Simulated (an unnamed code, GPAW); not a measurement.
ZnCdSe$_{2}$: PBE in single-zeta orbitals, run from Python

These are simulated results from GPAW 26.7.0, not measurements. The cell was built from a prototype and was relaxed with r2SCAN in plane waves (unnamed code). It may be hypothetical. All runs are without spin polarisation.

It is tetragonal, P-4m2 (No. 115); conventional cell a = 4.151 Å, c = 5.955 Å, 25.65 Å³ an atom. Around Zn lie 4 Se at 2.47 Å; around Se lie 2 Zn at 2.47 Å and 2 Cd at 2.64 Å; around Cd lie 4 Se at 2.64 Å.

The basis is minimal: single zeta, one radial function for each shell that the log's basis lists. It describes the filled bands fairly and the empty ones poorly.

Input script:

```python
import json
from ase import Atoms
from gpaw import GPAW, PW, FermiDirac

atoms = Atoms(['Zn', 'Se', 'Cd', 'Se'],
              cell=[[4.150602, 0.0, 0.0], [0.0, 4.150602, 0.0], [0.0, 0.0, 5.954774]],
              scaled_positions=[[0.0, 0.0, 0.0], [-0.0, 0.5, 0.226205], [0.5, 0.5, 0.5], [0.5, 0.0, 0.773795]],
              pbc=True)
calc = GPAW(mode='lcao', basis='sz(dzp)', h=0.2, xc='PBE', kpts={'size': (4, 4, 4), 'gamma': True},
            occupations=FermiDirac(0.02), maxiter=100, legacy_gpaw=True, txt='gpaw.txt')
atoms.calc = calc
res = {'energy': atoms.get_potential_energy(force_consistent=True)}
res['electrons'] = calc.get_number_of_electrons()
res['k'] = calc.get_ibz_k_points().tolist()
res['levels'] = [calc.get_eigenvalues(kpt=i).tolist() for i in range(len(res['k']))]
points = [[0.0, 0.0, 0.0], [0.0, 0.5, 0.0], [0.5, 0.5, 0.0], [0.0, 0.0, 0.5], [0.0, 0.5, 0.5], [0.5, 0.5, 0.5]]
bands = calc.fixed_density(kpts=points, symmetry='off', txt='bands.txt')
res['points'] = [bands.get_eigenvalues(kpt=i).tolist() for i in range(len(points))]
json.dump(res, open('results.json', 'w'))
print('free energy (eV):', round(res['energy'], 5))
```

Command: `python run.py`.

The log gpaw.txt, trimmed of paths, versions and times, then the last line on the terminal. An iter line gives the energy in eV and the logarithms of the changes of orbitals (plane waves alone) and density (c: converged):

```
___ ___ ___ _ _ _
 |   |   |_  | | | |

 | | | | | . | | | |

 |__ |  _|___|_____|  26.7.0
 |___|_|

Input parameters:
  basis: sz(dzp)
  h: 0.2
  kpts: {gamma: True,
         size: (4, 4, 4)}
  maxiter: 100
  mode: lcao
  occupations: {fixmagmom: False,
                name: fermi-dirac,
                width: 0.02}
  xc: PBE

System changes: positions, numbers, cell, pbc, initial_charges, initial_magmoms

Initialize ...

species:
  Zn:
    name:    Zinc
    Z:       30.0
    valence: 12
    core:    18
    charge:  0.0  # [|e|]
    compensation charges:
      type: gauss
      rc: 0.37  # [Å]
      lmax: 2
    cutoffs:
      filter: 2.14  # [Å]
      core: 2.28  # [Å]
    projectors
    | kind |    occ | energy [eV] | rcut [Å] |

    |------|--------|-------------|----------|

    |   4s |  2.000 |      -5.977 |    1.286 |

    |   4p |  0.000 |      -1.117 |    1.270 |

    |   3d | 10.000 |     -10.142 |    1.180 |

    |    s |        |      21.234 |    1.286 |

    |    p |        |      26.095 |    1.270 |

    |    d |        |      17.070 |    1.180 |

    LCAO basis set for Zn:
      Name: sz(dzp)
      Number of radial functions: 3
      Number of spherical harmonics: 9
        l=0, rc=8.1562 Bohr: 4s-sz confined orbital
        l=1, rc=12.4062 Bohr: 4p-sz confined orbital
        l=2, rc=4.3594 Bohr: 3d-sz confined orbital
      Number of RI-basis functions 0

  Se:
    name:    Selenium
    Z:       34.0
    valence: 6
    core:    28
    charge:  0.0  # [|e|]
    compensation charges:
      type: gauss
      rc: 0.27  # [Å]
      lmax: 2
    cutoffs:
      filter: 1.77  # [Å]
      core: 2.67  # [Å]
    projectors
    | kind |    occ | energy [eV] | rcut [Å] |

    |------|--------|-------------|----------|

    |   4s |  2.000 |     -17.277 |    0.847 |

    |   4p |  4.000 |      -6.512 |    1.005 |

    |    s |        |       9.935 |    0.847 |

    |    p |        |      20.699 |    1.005 |

    |    d |        |       0.000 |    0.847 |

    LCAO basis set for Se:
      Name: sz(dzp)
      Number of radial functions: 2
      Number of spherical harmonics: 4
        l=0, rc=5.7344 Bohr: 4s-sz confined orbital
        l=1, rc=7.2656 Bohr: 4p-sz confined orbital
      Number of RI-basis functions 0

  Cd:
    name:    Cadmium
    Z:       48.0
    valence: 12
    core:    36
    charge:  0.0  # [|e|]
    compensation charges:
      type: gauss
      rc: 0.38  # [Å]
      lmax: 2
    cutoffs:
      filter: 2.12  # [Å]
      core: 2.62  # [Å]
    projectors
    | kind |    occ | energy [eV] | rcut [Å] |

    |------|--------|-------------|----------|

    |   5s |  2.000 |      -5.655 |    1.191 |

    |   5p |  0.000 |      -1.186 |    1.228 |

    |   4d | 10.000 |     -11.739 |    1.164 |

    |    s |        |      21.556 |    1.191 |

    |    p |        |      26.026 |    1.228 |

    |    d |        |      15.473 |    1.164 |

    LCAO basis set for Cd:
      Name: sz(dzp)
      Number of radial functions: 3
      Number of spherical harmonics: 9
        l=0, rc=8.5781 Bohr: 5s-sz confined orbital
        l=1, rc=12.6406 Bohr: 5p-sz confined orbital
        l=2, rc=4.9062 Bohr: 4d-sz confined orbital
      Number of RI-basis functions 0

Reference energy: -333241.509251  # eV

Spin-paired calculation

Convergence criteria:
 Maximum [total energy] change in last 3 cyles: 0.0005 eV / valence electron
 Maximum integral of absolute [dens]ity change: 0.0001 electrons / valence electron
 Maximum integral of absolute [eigenst]ate change: 4e-08 eV^2 / valence electron
 Maximum number of scf [iter]ations: 100
 (Square brackets indicate name in SCF output, whereas a 'c' in
 the SCF output indicates the quantity has converged.)

Symmetries present (total): 8

  ( 1  0  0)  ( 1  0  0)  ( 0  1  0)  ( 0  1  0)  ( 0 -1  0)  ( 0 -1  0)
  ( 0  1  0)  ( 0 -1  0)  ( 1  0  0)  (-1  0  0)  ( 1  0  0)  (-1  0  0)
  ( 0  0  1)  ( 0  0  1)  ( 0  0 -1)  ( 0  0 -1)  ( 0  0 -1)  ( 0  0 -1)

  (-1  0  0)  (-1  0  0)
  ( 0  1  0)  ( 0 -1  0)
  ( 0  0  1)  ( 0  0  1)

64 k-points: 4 x 4 x 4 Monkhorst-Pack grid + [1/8,1/8,1/8]
18 k-points in the irreducible part of the Brillouin zone
       k-points in crystal coordinates                weights
   0:     0.00000000    0.00000000    0.00000000          1/64
   1:     0.00000000    0.00000000    0.25000000          2/64
   2:     0.00000000    0.00000000    0.50000000          1/64
   3:     0.25000000    0.00000000    0.00000000          4/64
   4:     0.25000000    0.00000000    0.25000000          8/64
   5:     0.25000000    0.00000000    0.50000000          4/64
   6:     0.25000000    0.25000000    0.00000000          4/64
   7:     0.25000000    0.25000000    0.25000000          8/64
   8:     0.25000000    0.25000000    0.50000000          4/64
   9:     0.50000000    0.00000000    0.00000000          2/64
          ...
  17:     0.50000000    0.50000000    0.50000000          1/64

Wave functions: LCAO
  Diagonalizer: Serial LAPACK
  Atomic Correction: dense with blas
  Data-type: complex

Occupation numbers: Fermi-Dirac:
  width: 0.0200  # eV

Eigensolver
   LCAO using direct dense diagonalizer

Densities:
  Coarse grid: 20*20*28 grid
  Fine grid: 40*40*56 grid
  Total Charge: 0.000000

Density mixing:
  Method: separate
  Backend: msr1
  Linear mixing parameter: 0.05
  old densities: 10
  Width of damping distribution: 1.1
  Damping of long wavelength oscillations: 20

Hamiltonian:
  XC and Coulomb potentials evaluated on a 40*40*56 grid
  Using the PBE Exchange-Correlation functional
  Interpolation: tri-quintic (5. degree polynomial)
  Poisson solver: FastPoissonSolver using
    Stencil: 6*3+1=19 point O(h^6) finite-difference Laplacian
    FFT axes: [np.int64(0), np.int64(1), np.int64(2)]
    FST axes: []

XC parameters: PBE with 2 nearest neighbor stencil

Total number of cores used: 1

Number of atoms: 4
Number of atomic orbitals: 26
Number of bands in calculation: 26
Number of valence electrons: 36
Bands to converge: occupied

... initialized

Initializing position-dependent things.

Density initialized from atomic densities
    .---------.
   /|         |

  / |         |

 *  |         |

 |  |         |

 |  | Sed     |

 |  |         |

 |Se.---------.
 | /         /
 |/         /
 Zn--------*
Positions:
   0 Zn     0.000000    0.000000    0.000000    ( 0.0000,  0.0000,  0.0000)
   1 Se     0.000000    2.075301    1.347000    ( 0.0000,  0.0000,  0.0000)
   2 Cd     2.075301    2.075301    2.977387    ( 0.0000,  0.0000,  0.0000)
   3 Se     2.075301    0.000000    4.607774    ( 0.0000,  0.0000,  0.0000)

Unit cell:
           periodic     x           y           z      points  spacing
  1. axis:    yes    4.150602    0.000000    0.000000    20     0.2075
  2. axis:    yes    0.000000    4.150602    0.000000    20     0.2075
  3. axis:    yes    0.000000    0.000000    5.954774    28     0.2127

  Lengths:   4.150602   4.150602   5.954774
  Angles:   90.000000  90.000000  90.000000

Effective grid spacing dv^(1/3) = 0.2092

iter:   1    -9.244408        c
iter:   2    -9.220515        c -1.29
iter:   3    -9.086566        c -1.32
iter:   4    -9.083058        c -2.15
iter:   5    -9.082736c       c -2.86
iter:   6    -9.082719c       c -3.70
iter:   7    -9.082718c       c -4.24c

Converged after 7 iterations.

Energy contributions relative to reference atoms: (reference = -333241.509251)

Kinetic:        +67.518898
Potential:      -58.569918
External:        +0.000000
XC:             -18.274201
Entropy (-ST):   -0.000000
Local:           +0.242503
SIC:             +0.000000
--------------------------
Free energy:     -9.082718
Extrapolated:    -9.082718

Showing only first 2 kpts
 Kpt  Band  Eigenvalues  Occupancy
  0    16      3.72399    2.00000
  0    17      3.72399    2.00000
  0    18      4.50977    0.00000
  0    19      7.74944    0.00000

  1    16      3.37457    2.00000
  1    17      3.37457    2.00000
  1    18      5.88331    0.00000
  1    19      7.86967    0.00000

Fermi level: 4.12477

Gap: 0.786 eV
Transition (v -> c):
  (s=0, k=0, n=17, [0.00, 0.00, 0.00]) -> (s=0, k=0, n=18, [0.00, 0.00, 0.00])
No difference between direct/indirect transitions

free energy (eV): -9.08272
```

The gap in the log is over the mesh alone; results.json adds the listed points. PBE in single-zeta orbitals gives a gap of 0.79 eV. On the same cell, plane-wave PBE (unnamed code, 6×6×4 k points and the special points) gives a gap of 0.79 eV and r2SCAN a gap of 1.30 eV; on shared hosts these took about 15 and 35 core-seconds on the 4-atom cell. Semilocal gaps usually lie below measured ones.

Spin-orbit coupling is left out.
